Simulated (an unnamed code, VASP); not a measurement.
**CuO in VASP and in the unnamed code**

Contents of INCAR:

```
SYSTEM = CuO
ALGO     = Normal         ! electronic algorithm
EDIFF    = 1E-6           ! SCF threshold, eV
ENCUT    = 520            ! plane-wave cutoff, eV
GGA      = PE             ! functional
ISIF     = 2              ! what is computed and relaxed
ISMEAR   = -1             ! smearing method
LASPH    = .True.         ! aspherical terms in the spheres
LCHARG   = .False.        ! write CHGCAR
LREAL    = .False.        ! projectors in reciprocal space
LWAVE    = .False.        ! write WAVECAR
NBANDS   = 25             ! bands
NELM     = 80             ! most SCF steps
PREC     = Accurate       ! precision mode
SIGMA    = 0.05           ! smearing width, eV
```

Contents of KPOINTS:

```
k-points
0
Gamma
  10 10 6
  0 0 0
```

POSCAR

```
CuO
1.0
    3.2005902243      0.0000000000      0.0000000000
   -1.6002951121      2.7717924446      0.0000000000
    0.0000000000      0.0000000000      4.4608392060
Cu O
2 2
Direct
    0.0000000000      0.0000000000      0.0000000000
    0.0000000000      0.0000000000      0.5000000000
    0.3333333333      0.6666666667      0.2500000000
    0.6666666667      0.3333333333      0.7500000000
```

The input input.yaml:

```yaml
crystal:
  lattice:
    - [3.2005902243, 0.0, 0.0]
    - [-1.6002951121, 2.7717924446, 0.0]
    - [0.0, 0.0, 4.460839206]
  atoms:
    - { symbol: Cu, position: [0.0, 0.0, 0.0] }
    - { symbol: Cu, position: [0.0, 0.0, 0.5] }
    - { symbol: O, position: [0.3333333333, 0.6666666667, 0.25] }
    - { symbol: O, position: [0.6666666667, 0.3333333333, 0.75] }
hamiltonian:
  xc: pbe
  pseudopotentials: { kind: paw }
kpoints:
  mp_grid: { grid: [10, 10, 6] }
scf:
  occupations: { method: fermi_dirac, width: 0.05 }
output:
  forces: true
  stress: true
  eigenvalues: true
  write_density: true
  write_potential: true
  elf: true
  volumetric_format: npy
```

Measurements of this composition are mostly on another form, of space group No. 15.

Alike in both runs: task single point; functional PBE; k mesh 10 × 10 × 6; occupations fermi-dirac, width 0.05 eV; no spin polarisation.

```csv
,VASP,unnamed code
version,VASP 6.6.1,unnamed code
potentials or method,"VASP PAW PBE potentials, release 64 (Cu, O)",unnamed-code PAW
plane-wave cutoff (eV),520,420
valence electrons in the cell,34,50
```

|  | VASP | unnamed code | unnamed code less VASP |
| --- | --- | --- | --- |
| gap on the k mesh at the Fermi level (eV) | none | none | - |
| pressure (GPa) | 2.9 | 2.6 | -0.33 |
| largest component of the traceless stress (GPa) | 29.90 | 29.68 | -0.213 |

A gap of «none» marks a metal or a gap that the smearing closes. The functional is the same, so the differences come from potentials, cutoffs and numerics. The two sets of potentials don't hold the same shells in valence.

Caveats: the run has no spin polarisation; semilocal functionals often make such compounds metallic where correlation or magnetic order opens a gap, which also shifts bond lengths; the pressure holds a Pulay correction of +0.7 GPa for the finite cutoff (unnamed code).

How long it took:

- unnamed code: 4.5 s of wall time on 2 threads of an AMD EPYC (Zen 3), started by `dft run input.yaml --threads 2 --pin off --max-ram 5632MiB --backend cpu --events-out ev --progress --plain --runs-dir out`.

Each run was timed once on a shared host, so it is rough. A time includes anything else that the run computed. The unnamed code was a development build. These times show the scale of the cost.
